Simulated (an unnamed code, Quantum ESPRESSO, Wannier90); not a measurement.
# zigzag graphene ribbon, 5 chains, no spin: Wannier functions and conductance, part 2 of 4

How many channels does the wire offer, and does a small Wannier basis get them right? The wire: zigzag graphene ribbon, 5 chains, no spin.

Quantum ESPRESSO 7.5 and Wannier90 3.1.0; plane-wave DFT, PBE, GBRV ultrasoft pseudopotentials.

So far. Step 2 (SCF with pw.x): The run needed 17 iterations to bring the estimated error under 1e-07 Ry; the largest force on any atom, held or free, is 1.73 eV/Å.

## (4) Neighbour list from wannier90 -pp

Level of this step: maximally localised Wannier functions and ballistic conductance; plane-wave DFT, PBE, GBRV ultrasoft pseudopotentials (Wannier90).

The .win file sets projections and windows: states in the frozen window are kept exactly, the outer window gives room to disentangle.

File wan.win:

```
num_wann = 10
num_bands = 37
num_iter = 200
num_print_cycles = 20
conv_tol = 1e-8
conv_window = 5
guiding_centres = true
dis_num_iter = 1500
dis_conv_tol = 1e-8
dis_win_min = -10.6913
dis_win_max = 10.3087
dis_froz_max = -0.8913
dis_froz_min = -3.6913
search_shells = 120
fermi_energy = -1.6913

transport = true
transport_mode = bulk
one_dim_axis = z
dist_cutoff = 17.12
dist_cutoff_mode = one_dim
tran_win_min = -4.0
tran_win_max = 2.0
tran_energy_step = 0.02

bands_plot = true
bands_num_points = 96
begin kpoint_path
G 0.0 0.0 0.0 Z 0.0 0.0 0.5
end kpoint_path

begin projections
C:py
end projections

begin unit_cell_cart
ang
  19.4100000000 0.0000000000 0.0000000000
  0.0000000000 9.0000000000 0.0000000000
  0.0000000000 0.0000000000 2.4595121467
end unit_cell_cart

begin atoms_frac
  H  -0.2939206590 0.0000000000 0.0000000000
  C  -0.2377640390 0.0000000000 0.0000000000
  C  -0.0914477070 0.0000000000 0.0000000000
  C  -0.0182895410 0.0000000000 0.0000000000
  C  0.1280267900 0.0000000000 0.0000000000
  C  0.2011849560 0.0000000000 0.0000000000
  C  -0.2011849560 0.0000000000 0.4999999702
  C  -0.1280267900 0.0000000000 0.4999999702
  C  0.0182895410 0.0000000000 0.4999999702
  C  0.0914477070 0.0000000000 0.4999999702
  C  0.2377640390 0.0000000000 0.4999999702
  H  0.2939206590 0.0000000000 0.4999999702
end atoms_frac

mp_grid = 1 1 14
begin kpoints
  0.0 0.0 0.0000000000
  0.0 0.0 0.0714285714
  0.0 0.0 0.1428571429
  0.0 0.0 0.2142857143
  0.0 0.0 0.2857142857
  0.0 0.0 0.3571428571
  0.0 0.0 0.4285714286
  0.0 0.0 0.5000000000
  0.0 0.0 0.5714285714
  0.0 0.0 0.6428571429
  0.0 0.0 0.7142857143
  0.0 0.0 0.7857142857
  0.0 0.0 0.8571428571
  0.0 0.0 0.9285714286
end kpoints
```

Command:

```console
> OMP_NUM_THREADS=1 wannier90.x -pp wan > wan.pp.log
```

What it wrote:

```text
+---------------------------------------------------+
             |                                                   |
             |                   WANNIER90                       |
             |                                                   |
             +---------------------------------------------------+
             |                                                   |
             |        Welcome to the Maximally-Localized         |
             |        Generalized Wannier Functions code         |
             |                             |
             |                                                   |
             |                                                   |
             |  Wannier90 Developer Group:                       |
             |    Giovanni Pizzi    (EPFL)                       |
             |    Valerio Vitale    (Cambridge)                  |
             |    David Vanderbilt  (Rutgers University)         |
             |    Nicola Marzari    (EPFL)                       |
             |    Ivo Souza         (Universidad del Pais Vasco) |
             |    Arash A. Mostofi  (Imperial College London)    |
             |    Jonathan R. Yates (University of Oxford)       |
             |                                                   |
             |  For the full list of Wannier90 3.x authors,      |
             |  please check the code documentation and the      |
             |  README on the GitHub page of the code            |
             |                                                   |
             |                                                   |
             |  Please cite                                      |
             |                                                   |
             |  [ref] "Wannier90 as a community code:            |
             |        new features and applications",            |
             |        G. Pizzi et al., J. Phys. Cond. Matt. 32,  |
             |        165902 (2020).                             |
             |            |
             |                                                   |
             |  in any publications arising from the use of      |
             |  this code. For the method please cite            |
             |                                                   |
             |  [ref] "Maximally Localized Generalised Wannier   |
             |         Functions for Composite Energy Bands"     |
             |         N. Marzari and D. Vanderbilt              |
             |         Phys. Rev. B 56 12847 (1997)              |
             |                                                   |
             |  [ref] "Maximally Localized Wannier Functions     |
             |         for Entangled Energy Bands"               |
             |         I. Souza, N. Marzari and D. Vanderbilt    |
             |         Phys. Rev. B 65 035109 (2001)             |
             |                                                   |
             |                                                   |
             | Copyright (c) 1996-2020                           |
             |        The Wannier90 Developer Group and          |
             |        individual contributors                    |
             |                                                   |
             |      Release: 3.1.0        5th March    2020      |
             |                                                   |
             | This program is free software; you can            |
             | redistribute it and/or modify it under the terms  |
             | of the GNU General Public License as published by |
             | the Free Software Foundation; either version 2 of |
             | the License, or (at your option) any later version|
             |                                                   |
             | This program is distributed in the hope that it   |
             | will be useful, but WITHOUT ANY WARRANTY; without |
             | even the implied warranty of MERCHANTABILITY or   |
             | FITNESS FOR A PARTICULAR PURPOSE. See the GNU     |
             | General Public License for more details.          |
             |                                                   |
             | You should have received a copy of the GNU General|
             | Public License along with this program; if not,   |
             | write to the Free Software Foundation, Inc.,      |
             | 675 Mass Ave, Cambridge, MA 02139, USA.           |
             |                                                   |
             +---------------------------------------------------+
[date or host left out]
             +---------------------------------------------------+

 ******************************************************************************
 * -> Using CODATA 2006 constant values                                       *
 *    (                      *
 * -> Using Bohr value from CODATA                                            *
 ******************************************************************************

 Running in serial (with parallel executable)

                                    ------
                                    SYSTEM
                                    ------

                              Lattice Vectors (Ang)
                    a_1    19.410000   0.000000   0.000000
                    a_2     0.000000   9.000000   0.000000
                    a_3     0.000000   0.000000   2.459512

                   Unit Cell Volume:     429.65218  (Ang^3)

                        Reciprocal-Space Vectors (Ang^-1)
                    b_1     0.323709   0.000000   0.000000
                    b_2     0.000000   0.698132   0.000000
                    b_3     0.000000   0.000000   2.554647

 *----------------------------------------------------------------------------*
 |   Site       Fractional Coordinate          Cartesian Coordinate (Ang)     |
 +----------------------------------------------------------------------------+
 | H    1  -0.29392   0.00000   0.00000   |   -5.70500   0.00000   0.00000    |
 | H    2   0.29392   0.00000   0.50000   |    5.70500   0.00000   1.22976    |
 | C    1  -0.23776   0.00000   0.00000   |   -4.61500   0.00000   0.00000    |
 | C    2  -0.09145   0.00000   0.00000   |   -1.77500   0.00000   0.00000    |
 | C    3  -0.01829   0.00000   0.00000   |   -0.35500   0.00000   0.00000    |
 | C    4   0.12803   0.00000   0.00000   |    2.48500   0.00000   0.00000    |
 | C    5   0.20118   0.00000   0.00000   |    3.90500   0.00000   0.00000    |
[...]
*----------------------------------------------------------------------------*
 *------------------------------- DISENTANGLE --------------------------------*
 |  Using band disentanglement                :                 T             |
 |  Total number of iterations                :              1500             |
 |  Mixing ratio                              :             0.500             |
 |  Convergence tolerence                     :         1.000E-08             |
 |  Convergence window                        :                 3             |
 *----------------------------------------------------------------------------*
 *-------------------------------- PLOTTING ----------------------------------*
 |  Plotting interpolated bandstructure       :                 T             |
 |   Number of K-path sections                :                 1             |
 |   Divisions along first K-path section     :                96             |
 |   Output format                            :           gnuplot             |
 |   Output mode                              :               s-k             |
 *----------------------------------------------------------------------------*
 |   K-space path sections:                                                   |
 |    From: G       0.000  0.000  0.000     To: Z       0.000  0.000  0.500   |
 *----------------------------------------------------------------------------*
 *------------------------------- TRANSPORT ----------------------------------*
 |  Transport mode                            :              bulk             |
 |   Hamiltonian from external files          :                 F             |
 |   System extended in                       :                 z             |
 |   Centre of the unit cell to which WF are translated (fract. coords):      |
 |                                       0.000000,    0.000000,    0.000000   |
 |  Fermi energy (eV)                         :            -1.691             |
 *----------------------------------------------------------------------------*

 *---------------------------------- K-MESH ----------------------------------*
 +----------------------------------------------------------------------------+
 |                    Distance to Nearest-Neighbour Shells                    |
 |                    ------------------------------------                    |
 |          Shell             Distance (Ang^-1)          Multiplicity         |
 |          -----             -----------------          ------------         |
 |             1                   0.182475                      2            |
 |             2                   0.323709                      2            |
 |             3                   0.364950                      2            |
 |             4                   0.371597                      4            |
 |             5                   0.487827                      4            |
 |             6                   0.547424                      2            |
 |             7                   0.635972                      4            |
 |             8                   0.647417                      2            |
 |             9                   0.672641                      4            |
 |            10                   0.698132                      2            |
 |            11                   0.721585                      4            |
 |            12                   0.729899                      2            |
 |            13                   0.743194                      4            |
 |            14                   0.769529                      4            |
 |            15                   0.787767                      4            |
 |            16                   0.790868                      8            |
[...]
|           113                   1.774330                      4            |
 |           114                   1.775510                      4            |
 |           115                   1.784502                      4            |
 |           116                   1.786704                      8            |
 |           117                   1.789169                      8            |
 |           118                   1.800072                      8            |
 |           119                   1.803617                      8            |
 |           120                   1.813625                      8            |
 +----------------------------------------------------------------------------+
 | The b-vectors are chosen automatically                                     |
 | SVD found small singular value, Rejecting this shell and trying the next   |
 | SVD found small singular value, Rejecting this shell and trying the next   |
 | SVD found small singular value, Rejecting this shell and trying the next   |
 | SVD found small singular value, Rejecting this shell and trying the next   |
 | The following shells are used:   1,  2, 10                                 |
 +----------------------------------------------------------------------------+
 |                        Shell   # Nearest-Neighbours                        |
 |                        -----   --------------------                        |
 |                          1               2                                 |
 |                          2               2                                 |
 |                         10               2                                 |
 +----------------------------------------------------------------------------+
 | Completeness relation is fully satisfied [Eq. (B1), PRB 56, 12847 (1997)]  |
 +----------------------------------------------------------------------------+
 |                  b_k Vectors (Ang^-1) and Weights (Ang^2)                  |
 |                  ----------------------------------------                  |
 |            No.         b_k(x)      b_k(y)      b_k(z)        w_b           |
 |            ---        --------------------------------     --------        |
 |             1         0.000000    0.000000    0.182475    15.016347        |
 |             2         0.000000    0.000000   -0.182475    15.016347        |
 |             3         0.323709    0.000000    0.000000     4.771570        |
 |             4        -0.323709    0.000000    0.000000     4.771570        |
 |             5         0.000000    0.698132    0.000000     1.025877        |
 |             6         0.000000   -0.698132    0.000000     1.025877        |
 +----------------------------------------------------------------------------+
 |                           b_k Directions (Ang^-1)                          |
 |                           -----------------------                          |
 |            No.           x           y           z                         |
 |            ---        --------------------------------                     |
 |             1         0.000000    0.000000    0.182475                     |
 |             2         0.323709    0.000000    0.000000                     |
 |             3         0.000000    0.698132    0.000000                     |
 +----------------------------------------------------------------------------+

 *============================================================================*

 Starting a new Wannier90 calculation ...

 Exiting... wan.nnkp written.
```

## (5) Overlaps and projections

pw2wannier90.x computes the overlaps between neighbouring k-points and the projections.

File wan.p2w.in:

```
&inputpp
  prefix = 'nscf'
  outdir = './out'
  seedname = 'wan'
  write_mmn = .true.
  write_amn = .true.
  write_unk = .false.
/
```

Command:

```console
> OMP_NUM_THREADS=1 mpirun -n 2 pw2wannier90.x -in wan.p2w.in > wan.p2w.out
```

What it wrote:

```text
[banner, memory and clock lines left out]
Program PW2WANNIER v.7.5 starts

          URL

     Reading nscf_save data

     ./out/nscf.save/

     IMPORTANT: XC functional enforced from input :
     Exchange-correlation= PBE
                           (   1   4   3   4   0   0   0)
     Any further DFT definition will be discarded
     Please, verify this is what you really want

     negative rho (up, down):  6.385E-04 0.000E+00
     Reading collected, re-writing distributed wavefunctions

      Spin CASE ( default = unpolarized )

  Wannier mode is: standalone

  -----------------
  *** Reading nnkp
  -----------------

  Checking info from wannier.nnkp file

  - Real lattice is ok
  - Reciprocal lattice is ok
  - K-points are ok
  - Number of wannier functions is ok ( 10)
  - All guiding functions are given

  Projections:
   -0.237760    0.000000    0.000000  1  3  1    1.000000
   -0.091450    0.000000    0.000000  1  3  1    1.000000
   -0.018290    0.000000    0.000000  1  3  1    1.000000
    0.128030    0.000000    0.000000  1  3  1    1.000000
    0.201180    0.000000    0.000000  1  3  1    1.000000
   -0.201180    0.000000    0.063357  1  3  1    1.000000
   -0.128030    0.000000    0.063357  1  3  1    1.000000
    0.018290    0.000000    0.063357  1  3  1    1.000000
    0.091450    0.000000    0.063357  1  3  1    1.000000
    0.237760    0.000000    0.063357  1  3  1    1.000000

  Reading data about k-point neighbours

  All neighbours are found

  Opening pp-files

  *** Compute  A projections

  Number of local k points =       14
       1       2       3       4       5       6       7       8       9      10
      11      12      13      14
  AMN calculated

  ---------------
  *** Compute  M
  ---------------

  Number of local k points =       14
       1       2       3       4       5       6       7       8       9      10
      11      12      13      14
  MMN calculated

  *** Orbital terms are not computed

  *** SHC terms are not computed

  ----------------
  *** Write bands
  ----------------

  *** Plot info is not printed

  *** Parity info is not printed

  ------------
  *** Stop pp
  ------------

     Internal routines:
```

(Part 2 of 4 ends here.)

[Logs are printed without paths, hosts, clocks, repeated set-up lines and the standing remarks that a program may print on its own settings, such as how far it seeks lower states.]

[Hosts, paths, dates, database ids (printed as entryN), source tags and the programs' standing remarks are cut or masked in the printed files.]

[Maps of the electrostatic potential energy from the unnamed code leave out the sawtooth potential of an applied field or a dipole correction, so their vacuum need not be flat; planar profiles and work functions include it.]
